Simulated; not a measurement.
Input

```yaml
crystal:
  lattice:
    - [5.410984979, 0.0, 0.0]
    - [-2.7054924895, 4.6860504513, 0.0]
    - [0.0, 0.0, 3.3169337921]
  atoms:
    - { symbol: Sn, position: [0.0, 0.0, 0.0] }
    - { symbol: Sn, position: [0.3333333333, 0.6666666667, 0.5] }
    - { symbol: Sn, position: [0.6666666667, 0.3333333333, 0.5] }
hamiltonian:
  xc: lda
  pseudopotentials:
    kind: paw
    paw:
      Sn: "pseudopotentials/Sn.paw"
basis:
  ecutwfc: 420
  fft_grid_basis: typed
kpoints:
  mp_grid: { grid: [7, 7, 10], shift: [0, 0, 0] }
magnetization:
  spin_polarized: false
scf:
  occupations: { method: fermi_dirac, width: 0.1 }
relax:
  max_steps: 60
  f_tol: 0.01
  cell: {}
```

Output

```
Warning: the record states the generating functional pbe (its physics header spells it `PBE`), which answers neither for hamiltonian.xc's functional nor for the lda family's — results may be inconsistent (PPs are generated against a specific XC)
Engine: dft, aarch64-unknown-linux-gnu
Pseudopotentials: kind: paw
Pseudopotential: Sn, paw, valence charge 14, recommended cutoff 420 eV (normal) 
Functional definition: SPW92
  exchange = slater_x
  correlation = pw_c
Crystal: 3 atoms, lattice volume = 84.105 Å³
Basis set: ecut = 420 eV, 1661 PW (Γ)
Bands: 26, of which v1, the nominal top of the filled ones, is band 21 counted from 1 (20 counted from 0)
Symmetry: 24 space group operations
Space group: P6/mmm (ITA 191), of the structure as read, at distance tolerance 4.4e-5 Å
k-points: 48 of 490
Non-local potential: Sn, projectors of the file, l = 0: 2, l = 1: 2, l = 2: 2, l = 3: 2
PAW form: soft (Blöchl's): semilocal exchange-correlation on the pseudo side does not see the compensation charge
PAW frozen core: Sn, regenerated for the run's functional, and the local potential with it (the file was generated under x = pbe(κ = 0.804, μ = 0.2195149727645171), c = pbe(β = 0.06672455060314922))
PAW one-centre angular grid: Sn, 590 points (default); XC on 64 Gauss nodes
Initial density: superposition of atomic densities (neutral atoms: chi_scale 0, normalization atom), corrected by the library's trained network
Initial wavefunctions: pseudopotential atomic-orbital guess
Functional: x = slater, c = lda
SCF iter   1: F=—  HF=-17638.379217 eV  |F-HF|=—  |Δ(HF+E_count)|=         —  Δρ=6.53e-3  dr2=1.73e-2  ethr=1.77e-3  ⟨swp⟩=6.4  Hψ=5710  notcnv=0
SCF iter   2: F=—  HF=-17638.370608 eV  |F-HF|=—  |Δ(HF+E_count)|=   8.61e-3  Δρ=3.27e-3  dr2=4.90e-3  ethr=4.11e-5  ⟨swp⟩=2.3  Hψ=2628  notcnv=0
SCF iter   3: F=—  HF=-17638.369027 eV  |F-HF|=—  |Δ(HF+E_count)|=   1.58e-3  Δρ=5.63e-4  dr2=4.05e-4  ethr=1.17e-5  ⟨swp⟩=2.2  Hψ=1965  notcnv=0
SCF iter   4: F=—  HF=-17638.368907 eV  |F-HF|=—  |Δ(HF+E_count)|=   1.20e-4  Δρ=1.45e-4  dr2=1.74e-5  ethr=9.65e-7  ⟨swp⟩=2.4  Hψ=2283  notcnv=0
SCF iter   5: F=—  HF=-17638.368897 eV  |F-HF|=—  |Δ(HF+E_count)|=   9.52e-6  Δρ=8.48e-5  dr2=5.16e-6  ethr=4.14e-8  ⟨swp⟩=2.0  Hψ=2270  notcnv=0
SCF iter   6: F=—  HF=-17638.368895 eV  |F-HF|=—  |Δ(HF+E_count)|=   2.74e-6  Δρ=1.91e-5  dr2=3.22e-7  ethr=1.23e-8  ⟨swp⟩=2.0  Hψ=2236  notcnv=0
SCF iter   7: F=-17638.368894 eV  HF=-17638.368894 eV  |F-HF|=7.26e-8  |Δ(HF+E_count)|=   6.64e-8  Δρ=9.52e-6  dr2=6.26e-8  ethr=2.38e-10  ⟨swp⟩=5.0  Hψ=4796  notcnv=0
SCF 1 converged in 7 iterations: F = -17638.368894 eV  dr2 = 6.26e-8
relax step   1: F+E_penalty+E_count = -17638.36889437 eV  Δ(F+E_penalty+E_count) = +0.000e0 eV  max|allowed force component| = 3.701e-17 eV/Å  Δτ_max = 0.0000 Å  P = -4.177 GPa  Ω = 84.105 Å³  (7 SCF iters, dr2 threshold 1.00e-7 eV, accepted)
...
Initial wavefunctions: pseudopotential atomic-orbital guess (no wavefunctions were taken with the density)
iter 1 solved again at ethr=5.19e-7 eV; its pass at ethr=3.10e-3 eV (dr2=2.18e-4 eV) is discarded
SCF iter   1: F=—  HF=-17638.470296 eV  |F-HF|=—  |Δ(HF+E_count)|=         —  Δρ=6.99e-5  dr2=6.01e-7  ethr=5.19e-7  ⟨swp⟩=2.9  Hψ=8501  notcnv=0
SCF iter   2: F=—  HF=-17638.470296 eV  |F-HF|=—  |Δ(HF+E_count)|=   1.14e-7  Δρ=3.61e-5  dr2=1.91e-7  ethr=1.43e-9  ⟨swp⟩=2.4  Hψ=2263  notcnv=0
SCF iter   3: F=—  HF=-17638.470296 eV  |F-HF|=—  |Δ(HF+E_count)|=   7.44e-8  Δρ=6.74e-6  dr2=1.72e-8  ethr=4.55e-10  ⟨swp⟩=2.0  Hψ=2268  notcnv=0
SCF iter   4: F=—  HF=-17638.470296 eV  |F-HF|=—  |Δ(HF+E_count)|=   4.79e-9  Δρ=7.45e-7  dr2=3.52e-10  ethr=4.10e-11  ⟨swp⟩=2.9  Hψ=2299  notcnv=0
SCF iter   5: F=-17638.470296 eV  HF=-17638.470296 eV  |F-HF|=1.09e-11  |Δ(HF+E_count)|=  4.73e-11  Δρ=1.63e-7  dr2=1.59e-11  ethr=1.00e-12  ⟨swp⟩=6.7  Hψ=6003  notcnv=0
SCF 5 converged in 5 iterations: F = -17638.470296 eV  dr2 = 1.59e-11
relax step   5: F+E_penalty+E_count = -17638.47029584 eV  Δ(F+E_penalty+E_count) = +1.085e-3 eV  max|allowed force component| = 5.860e-17 eV/Å  Δτ_max = 0.0000 Å  P = -0.011 GPa  Ω = 76.992 Å³  stress off target by 2.54e-2 GPa  SCF on the basis re-selected at this cell (its energy is not comparable with the rows above)  (5 SCF iters)
basis re-selected at this cell: Δ(F+E_penalty+E_count) = +1.085e-3 eV, ΔP = -0.004 GPa vs the last step (what re-selecting the basis moved, of the pressure what is left beyond the Pulay correction that the steps carried, after the strain that the cell walked since its last selection, with what the two solves' SCF thresholds leave and, on support functions, any second-order correction that the steps lacked; it is no measure of the basis error at this ecutwfc). The dense FFT grid was sized anew with the basis: this SCF ran on 36×36×24 points, the steps before it on 40×40×24, so part of this shift can come from that change (see relax.cell in the input reference). This SCF's stress stands 2.54e-2 GPa from its target on what of the cell is left free (relax.cell.stress_tol is 5.00e-2 GPa) and its largest allowed force component is 5.86e-17 eV/Å (relax.f_tol is 1.00e-2 eV/Å): within both
SCF converged after 5 iterations
Free energy (F): -17638.470296 eV
Harris-Foulkes:  -17638.470296 eV  (|F-HF|=1.09e-11)
Internal energy: -17638.418761 eV  (E = F + TS)
E sigma→0 (E₀):  -17638.444529 eV
Entropy (-TS):   -0.051534 eV (-17.178 meV/atom)
Fermi energy:    11.465913 eV
--- Per-component energies (eV) ---
  E_band       = -220.311197
  E_kinetic    = 564.272779
  E_local      = -2378.749059  (includes V_loc(G=0)·N_el)
  E_nonlocal   = -84.781626
  E_hartree    = 1518.017359
  E_xc         = -1139.421990
  E_vxc        = -298.487167  (∫ρ·V_xc dr)
  E_paw        = -11980.421767  (= ΣΔE_a)
  E_vpaw       = -1058.600962  (= ΣTr[D̂ρ^β])
  E_aug_tail   = -0.000001  (compensation charges beyond the density's cutoff)
  E_ewald      = -4138.609150
  E_core_change = 1.274695  (= ΣΔE_core)
  E_smearing   = -0.051534  (= −TS)
  E_closure    = -0.000000  (closes the sum)
  Σ components = -17638.470296   (vs F -17638.470296, Δ=0.00e0)
--- Forces (eV/Å), atoms counted from 1 ---
  atom   1  Sn    -0.00000000    -0.00000000     0.00000000
  atom   2  Sn     0.00000000    -0.00000000     0.00000000
  atom   3  Sn     0.00000000     0.00000000     0.00000000
  max |Σ_I F_I| component: 1.85e-17 eV/Å
--- Stress (GPa, compression-positive) ---
       -0.003687       0.000000       0.000000
        0.000000      -0.003687       0.000000
        0.000000       0.000000      -0.025436
  P = ⅓ Tr σ = -0.0109 GPa (-0.109 kbar)
--- Relaxed structure (4 steps of the walk, 4 accepted, 1 SCFs on fresh bases) ---
  F+E_penalty+E_count = -17638.47029584 eV   max|allowed force component| = 5.860e-17 eV/Å   (the final SCF, on the basis selected at the relaxed cell)
  cell:  # Å, volume = 76.9920 Å³
    - [5.265640198887466, 0.0, 0.0]
    - [-2.632820099443733, 4.5601781794250895, 0.0]
    - [0.0, 0.0, 3.2063619861532597]
  atoms:
    - { symbol: Sn, position: [-9.346121418394047e-35, 9.703981291212811e-36, 0.0] }
    - { symbol: Sn, position: [0.3333333333333333, 0.6666666666666666, 0.5] }
    - { symbol: Sn, position: [0.6666666666666666, 0.3333333333333333, 0.5] }
```

Run time: the run behind this (3 atoms in its input) took 9.7 s (wall time) on 2 threads of Arm Neoverse V2. The host was shared, and the program was a development build.
